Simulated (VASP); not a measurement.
# NaF in VASP: relaxation of the atoms with r2SCAN

Aim: the relaxation of the atoms of NaF with r2SCAN.

Everything below comes from runs of VASP 6.6.1. Logs are shortened: lines on timing, memory, paths and dates and some standing lists are left out, and cuts for length are marked.

### 1 Starting point

The cell holds a slab with vacuum, 8 atoms: a = 3.233 Å, b = 3.233 Å, c = 20.859 Å, α = 90.00°, β = 90.00°, γ = 90.00°.

The cell was built by a generator and needn't be a form met in nature.

### 2 Relaxation of the atoms, r2SCAN

INCAR reads:

```
SYSTEM = NaF
PREC     = Accurate       ! precision mode
ENCUT    = 520            ! plane-wave cutoff, eV
EDIFF    = 1E-6           ! SCF threshold, eV
ISMEAR   = 0              ! smearing method
SIGMA    = 0.03           ! smearing width, eV
LREAL    = .False.        ! projectors in reciprocal space
LASPH    = .True.         ! aspherical terms in the spheres
NELM     = 120            ! most SCF steps
ALGO     = Normal         ! electronic algorithm
ISIF     = 2              ! what is computed and relaxed
LWAVE    = .False.        ! write WAVECAR
LCHARG   = .False.        ! write CHGCAR
LDIPOL   = .True.       
IDIPOL   = 3            
DIPOL    = 0.5 0.5 0.500
METAGGA  = R2SCAN         ! meta-GGA
LMIXTAU  = .True.       
IBRION   = 2              ! ionic algorithm
NSW      = 90             ! ionic steps
EDIFFG   = -0.01          ! ionic threshold
KPAR     = 2
```

KPOINTS reads:

```
Automatic mesh
0
Gamma
  8 8 1
  0 0 0
```

POSCAR reads:

```
NaF
1.0
    3.2333023300      0.0000000000      0.0000000000
    0.0000000000      3.2333023300      0.0000000000
    0.0000000000      0.0000000000     20.8588700000
Na F
4 4
Direct
    0.0000000000      0.0000000000      0.3355886500
    0.5000000000      0.5000000000      0.4451962200
    0.0000000000      0.0000000000      0.5548037800
    0.5000000000      0.5000000000      0.6644113500
    0.5000000000      0.5000000000      0.3355886500
    0.0000000000      0.0000000000      0.4451962200
    0.5000000000      0.5000000000      0.5548037800
    0.0000000000      0.0000000000      0.6644113500
```

Potentials or basis: VASP PAW PBE potentials, release 64 (Na_pv, F).

On the command line:

```sh
$ cat potpaw_PBE.64/Na_pv/POTCAR potpaw_PBE.64/F/POTCAR > POTCAR
$ mpirun -np 2 vasp_std > vasp.out
```

OUTCAR:

```text
SYSTEM = NaF
   PREC = Accurate
   ENCUT = 520
   EDIFF = 1E-6
   ISMEAR = 0
   LREAL = .False.
   LASPH = .True.
   NELM = 120
   ISIF = 2
   METAGGA = R2SCAN
   IBRION = 2
   NSW = 90
   EDIFFG = -0.01

 ion  position               nearest neighbor table
   1  0.000  0.000  0.336-   5 2.29   5 2.29   5 2.29   5 2.29   6 2.29
   2  0.500  0.500  0.445-   7 2.29   6 2.29   6 2.29   6 2.29   6 2.29   5 2.29
   3  0.000  0.000  0.555-   6 2.29   7 2.29   7 2.29   7 2.29   7 2.29   8 2.29
   4  0.500  0.500  0.664-   8 2.29   8 2.29   8 2.29   8 2.29   7 2.29
   5  0.500  0.500  0.336-   1 2.29   1 2.29   1 2.29   1 2.29   2 2.29
   6  0.000  0.000  0.445-   3 2.29   2 2.29   2 2.29   2 2.29   2 2.29   1 2.29
   7  0.500  0.500  0.555-   2 2.29   3 2.29   3 2.29   3 2.29   3 2.29   4 2.29
   8  0.000  0.000  0.664-   4 2.29   4 2.29   4 2.29   4 2.29   3 2.29

  LATTYP: Found a simple tetragonal cell.
 ALAT       =     3.2333023300
 C/A-ratio  =     6.4512587661

  Lattice vectors:

 A1 = (   3.2333023300,   0.0000000000,   0.0000000000)
 A2 = (   0.0000000000,   3.2333023300,   0.0000000000)
 A3 = (   0.0000000000,   0.0000000000,  20.8588700000)

Analysis of symmetry for initial positions (statically):
=====================================================================
 Subroutine PRICEL returns:
 Original cell was already a primitive cell.

 Routine SETGRP: Setting up the symmetry group for a
 simple tetragonal supercell.

 Subroutine GETGRP returns: Found 16 space group operations
 (whereof  8 operations were pure point group operations)
 out of a pool of 16 trial point group operations.

The static configuration has the point symmetry C_4v.
 The point group associated with its full space group is D_4h.

Analysis of symmetry for dynamics (positions and initial velocities):
=====================================================================
 Subroutine PRICEL returns:
 Original cell was already a primitive cell.

 Routine SETGRP: Setting up the symmetry group for a
 simple tetragonal supercell.

 Subroutine GETGRP returns: Found 16 space group operations
 (whereof  8 operations were pure point group operations)
 out of a pool of 16 trial point group operations.

The dynamic configuration has the point symmetry C_4v.
 The point group associated with its full space group is D_4h.

 Subroutine INISYM returns: Found 16 space group operations
 (whereof  8 operations are pure point group operations),
 and found     1 'primitive' translations

----------------------------------------------------------------------------------------

                                     Primitive cell

  volume of cell :     218.0637

  direct lattice vectors                    reciprocal lattice vectors
     3.233302330  0.000000000  0.000000000     0.309281316  0.000000000  0.000000000
     0.000000000  3.233302330  0.000000000     0.000000000  0.309281316  0.000000000
     0.000000000  0.000000000 20.858870000     0.000000000  0.000000000  0.047941236

  length of vectors
     3.233302330  3.233302330 20.858870000     0.309281316  0.309281316  0.047941236

  position of ions in fractional coordinates (direct lattice)
     0.000000000  0.000000000  0.335588650
     0.500000000  0.500000000  0.445196220
     0.000000000  0.000000000  0.554803780
     0.500000000  0.500000000  0.664411350
     0.500000000  0.500000000  0.335588650
     0.000000000  0.000000000  0.445196220
     0.500000000  0.500000000  0.554803780
     0.000000000  0.000000000  0.664411350

  ion indices of the primitive-cell ions
   primitive index   ion index
                 1           1
                 2           2
                 3           3
[... 40 lines left out ...]
  0.250000  0.125000  0.000000      8.000000
  0.375000  0.125000  0.000000      8.000000
  0.500000  0.125000  0.000000      4.000000
  0.250000  0.250000  0.000000      4.000000
  0.375000  0.250000  0.000000      8.000000
  0.500000  0.250000  0.000000      4.000000
  0.375000  0.375000  0.000000      4.000000
  0.500000  0.375000  0.000000      4.000000
  0.500000  0.500000  0.000000      1.000000
   k-points           NKPTS =     15   k-points in BZ     NKDIM =     15   number of bands    NBANDS=     33
   number of dos      NEDOS =    301   number of ions     NIONS =      8
   total plane-waves  NPLWV =  92160
   dimension x,y,z NGX =    24 NGY =   24 NGZ =  160
   dimension x,y,z NGXF=    48 NGYF=   48 NGZF=  320
   ions per type =               4   4
   NGX,Y,Z   is equivalent  to a cutoff of  12.34, 12.34, 12.75 a.u.
   NGXF,Y,Z  is equivalent  to a cutoff of  24.68, 24.68, 25.50 a.u.
 SYSTEM =  NaF
   PREC   = accura    normal or accurate (medium, high low for compatibility)
   ISTART =      0    job   : 0-new  1-cont  2-samecut
   ICHARG =      2    charge: 1-file 2-atom 10-const
   ISPIN  =      1    spin polarized calculation?
   LNONCOLLINEAR =      F non collinear calculations
   LSORBIT =      F    spin-orbit coupling
   LASPH  =      T    aspherical Exc in radial PAW
   ENCUT  =  520.0 eV  38.22 Ry    6.18 a.u.   6.01  6.01 38.78*2*pi/ulx,y,z
   NELM   =    120;   NELMIN=  2; NELMDL= -5     # of ELM steps
   EDIFF  = 0.1E-05   stopping-criterion for ELM
   LREAL  =      F    real-space projection
   EDIFFG = -.1E-01   stopping-criterion for IOM
   NSW    =     90    number of steps for IOM
   IBRION =      2    ionic relax: 0-MD 1-quasi-New 2-CG
   NFREE  =      1    steps in history (QN), initial steepest desc. (CG)
   ISIF   =      2    stress and relaxation
   ISYM   =      2    0-nonsym 1-usesym 2-fastsym
   POTIM  = 0.5000    time-step for ionic-motion
   TEBEG  =    0.0;   TEEND  =   0.0 temperature during run
   PSTRESS=    0.0 pullay stress
   NELECT =      56.0000    total number of electrons
   NUPDOWN=      -1.0000    fix difference up-down
   EMIN   =  10.00;   EMAX   =-10.00  energy-range for DOS
   EFERMI =   0.00;   METHOD = LEGACY
   ISMEAR =     0;   SIGMA  =   0.03  broadening in eV -4-tet -1-fermi 0-gaus
   EFERMI_NEDOS =   21; number of points for ismear=-14 and -15
   IALGO  =     38    algorithm
   IMIX   =      4    mixing-type and parameters
     AMIX     =   0.40;   BMIX     =  1.00
     AMIX_MAG =   1.60;   BMIX_MAG =  1.00
  volume/ion in A,a.u.               =      27.26       183.95
  Fermi-wavevector in a.u.,A,eV,Ry     =   1.040582  1.966415 14.732541  1.082811
  Thomas-Fermi vector in A             =   2.175164
   LORBIT       =      0    0 simple, 1 ext, 2 COOP (PROOUT), +10 PAW based schemes
   METAGGA = R2SCAN    functional components
   LHFCALC =     F    Hartree Fock is set to
   AEXX    =    0.0000 exact exchange contribution
   IVDW    =     0    specifies the selected vdW correction
   LEPSILON=     F    determine dielectric tensor
   LRPA    =     F    only Hartree local field effects (RPA)
 conjugate gradient relaxation of ions
 non-spin polarized calculation
 Gauss-broadening in eV      SIGMA  =   0.03
  energy-cutoff  :      520.00
  volume of cell :      218.06
 maximum number of plane-waves:      5928
   NGX = 13   NGY = 13   NGZ = 77

--------------------------------------- Ionic step        1  -------------------------------------------

 number of electron      55.9999886 magnetization

 Free energy of the ion-electron system (eV)
  ---------------------------------------------------
  ext. energy  EPLUGINS =         0.00000000
  ---------------------------------------------------
  free energy    TOTEN  =       -49.92813302 eV

  energy without entropy =      -49.92813302  energy(sigma->0) =      -49.92813302

------------------------ aborting loop because EDIFF is reached ----------------------------------------

  FORCE on cell =-STRESS in cart. coord.  units (eV):
  Direction    XX          YY          ZZ          XY          YZ          ZX
  --------------------------------------------------------------------------------------
  -------------------------------------------------------------------------------------
  Total       -1.1208830     -1.1208830      0.0662980      0.0000000      0.0000000     -0.0000000
  in kB       -8.2354526     -8.2354526      0.4871106      0.0000000      0.0000000     -0.0000000
  external PRESSURE =      -5.3279315 kB  Pullay stress =       0.0000000 kB
[... 239 lines left out ...]
--------------------------------------- Ionic step        7  -------------------------------------------

 number of electron      55.9999895 magnetization

 dipolmoment           0.000000      0.000000      0.000000 electrons x Angstroem

------------------------ aborting loop because EDIFF is reached ----------------------------------------

  FORCE on cell =-STRESS in cart. coord.  units (eV):
  Direction    XX          YY          ZZ          XY          YZ          ZX
  --------------------------------------------------------------------------------------
  -------------------------------------------------------------------------------------
  Total       -1.1404814     -1.1404814     -0.0412086      0.0000000      0.0000000      0.0000000
  in kB       -8.3794475     -8.3794475     -0.3027718      0.0000000      0.0000000      0.0000000
  external PRESSURE =      -5.6872222 kB  Pullay stress =       0.0000000 kB
[... 29 lines left out ...]
--------------------------------------- Ionic step        8  -------------------------------------------

 number of electron      55.9999896 magnetization

 dipolmoment           0.000000      0.000000     -0.000000 electrons x Angstroem

 Free energy of the ion-electron system (eV)
  ---------------------------------------------------
  ext. energy  EPLUGINS =         0.00000000
  ---------------------------------------------------
  free energy    TOTEN  =       -49.92947648 eV

  energy without entropy =      -49.92947648  energy(sigma->0) =      -49.92947648

 E-fermi :  -4.8962     XC(G=0):  -4.7389

 val. band max:       -5.1311896922   @ k =   0.0000   0.0000   0.0000
 cond. band min:       1.5055936693   @ k =   0.0000   0.0000   0.0000
 fundamental gap:      6.6367833616
 Fermi energy:        -4.8961680847

 k-point     1 :       0.0000    0.0000    0.0000
  band No.  band energies     occupation
      1     -25.6593      2.00000
      2     -25.6001      2.00000
      3     -25.2716      2.00000
      4     -25.2176      2.00000
      5     -24.9489      2.00000
      6     -24.9161      2.00000
[... 529 lines left out ...]
     32       8.4631      0.00000
     33       8.5049      0.00000

------------------------ aborting loop because EDIFF is reached ----------------------------------------

 vacuum level on the upper side and lower side of the slab       (xc-potential included)        -0.042        -0.042

  FORCE on cell =-STRESS in cart. coord.  units (eV):
  Direction    XX          YY          ZZ          XY          YZ          ZX
  --------------------------------------------------------------------------------------
  -------------------------------------------------------------------------------------
  Total       -1.1420527     -1.1420527     -0.0558300      0.0000000      0.0000000     -0.0000000
  in kB       -8.3909920     -8.3909920     -0.4101992      0.0000000      0.0000000     -0.0000000
  external PRESSURE =      -5.7307278 kB  Pullay stress =       0.0000000 kB
[... 23 lines left out ...]
  FREE ENERGIE OF THE ION-ELECTRON SYSTEM (eV)
  ---------------------------------------------------
  free  energy   TOTEN  =       -49.9294764771 eV

  energy  without entropy=      -49.9294764771  energy(sigma->0) =      -49.92947648

 reached required accuracy - stopping structural energy minimisation

 vacuum level on the upper side and lower side of the slab         2.040         2.040
```

Run time: 12 min. Hardware: 2 MPI ranks of Intel Xeon 6975P-C (Granite Rapids), shared host; peak memory 0.36 GiB.

What came out:

```yaml
Free_energy: -49.9295 eV
Energy_gained_by_relaxing: 0.2 meV/atom
Ionic_steps: 8
Largest_force_after_relaxing: 0.007 eV/Å
Band_gap_on_the_k_mesh: 6.64 eV, direct
```

Forces on the atoms (eV/Å):
```
Na   0.000  0.000  0.000
Na   0.000  0.000  0.000
Na   0.000  0.000  0.000
Na   0.000  0.000  0.000
F    0.000  0.000  0.000
F    0.000  0.000 -0.007
F    0.000  0.000  0.007
F    0.000  0.000  0.000
```

Step by step:
```csv
step,energy change (eV),largest force (eV/Å),pressure (GPa)
1,0.0000,0.0823,-0.53
2,-0.0009,0.0470,-0.53
3,-0.0011,0.0283,-0.53
4,-0.0011,0.0233,-0.53
5,-0.0012,0.0193,-0.54
6,-0.0013,0.0116,-0.56
7,-0.0013,0.0130,-0.57
8,-0.0013,0.0069,-0.57
```

Final structure:
```
CELL_PARAMETERS angstrom
3.23330 0.00000 0.00000
0.00000 3.23330 0.00000
0.00000 0.00000 20.85887
ATOMIC_POSITIONS crystal
Na 0.00000 0.00000 0.33573
Na 0.50000 0.50000 0.44505
Na 0.00000 0.00000 0.55495
Na 0.50000 0.50000 0.66427
F 0.50000 0.50000 0.33486
F 0.00000 0.00000 0.44519
F 0.50000 0.50000 0.55481
F 0.00000 0.00000 0.66514
```

Levels at points of the mesh, in eV from the valence-band top:
```
           k point  band 24  band 25  band 26  band 27  band 28  band 29  band 30  band 31  band 32  band 33
(0.00, 0.00, 0.00)    -0.15    -0.03    -0.03     0.00     0.00     6.64     6.80     7.60     8.42     8.73
(0.50, 0.00, 0.00)    -0.35    -0.26    -0.26    -0.13    -0.13    10.18    10.18    10.49    10.49    11.38
(0.50, 0.50, 0.00)    -0.59    -0.51    -0.51    -0.20    -0.20    13.28    13.28    13.59    13.59    13.64
```

Caveat: the PAW data sets were made with another functional, which shifts forces and pressure a little. r2SCAN opens gaps a little over a GGA but as a rule still falls short of measured ones.
